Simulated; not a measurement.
Method: DFT PBE, scalar-relativistic, plane waves, PAW. Settings: cutoff 420 eV, Γ-centred meshes spaced at most about 0.3 Å⁻¹, and about 0.25 Å⁻¹ or finer for metals (2π included), Gaussian smearing. No spin polarisation in the final relaxations.

All energies are static (0 K, no zero-point motion).

Two forms of Co₂Si₆Ni were relaxed alike.

A.

Space group P-3m1 (No. 164). a = 3.794 Å, b = 3.794 Å, c = 9.343 Å, α = 90.00°, β = 90.00°, γ = 120.00°
```tsv
atom	site	symmetry	x	y	z
Co	2d	3m.	0.6667	0.3333	0.8323
Si	2c	3m.	0.0000	0.0000	0.7550
Si	2d	3m.	0.3333	0.6667	0.4123
Si	2d	3m.	0.6667	0.3333	0.0813
Ni	1b	-3m.	0.0000	0.0000	0.5000
```

B.

Space group I4/mmm (No. 139). a = 3.799 Å, b = 3.799 Å, c = 16.139 Å, α = 90.00°, β = 90.00°, γ = 90.00°
```csv
atom,site,symmetry,x,y,z
Co,4e,4mm,0.5000,0.5000,0.3341
Si,8g,2mm.,0.0000,0.5000,0.4146
Si,4d,-4m2,0.5000,0.0000,0.2500
Ni,2b,4/mmm,0.5000,0.5000,0.0000
```

**Question.** Which placement of the atoms is lower in energy, and by how much?

**Answer.** They are level within the accuracy (1 meV/atom apart, with B the lower in these runs). The two share one framework of sites and differ in which element sits where. A has space group P-3m1 (No. 164), 12.9 Å³/atom and no gap on its mesh; B has space group I4/mmm (No. 139), 12.9 Å³/atom and no gap. Counting Si atoms around Co and Ni (those within 1.25 times the shortest such distance or 1.15 times the sum of covalent radii), A and B both have Co 8, Ni 8. Both come from invented guesses.

For metals, differences of a few meV/atom aren't resolved. Trial moments died out on the coarse mesh in P-3m1 and I4/mmm; another magnetic start might hold.

Wall time of the runs with 9 atoms in the input, where recorded: PBE single point (2 runs), 18 to 43 s each; PBE cell relaxation (2 runs), 1.9 to 4 min each. They ran on 1 to 4 threads of AMD EPYC (Zen 3) or Intel Xeon at 2.7 GHz. Launch command of the longest: `dft run input.yaml --threads 1 --pin off --max-ram 2560MiB --backend cpu --events-out ev --progress --plain --runs-dir out`. This isn't a like-for-like benchmark. The hosts were shared with other jobs. The program was a development build.
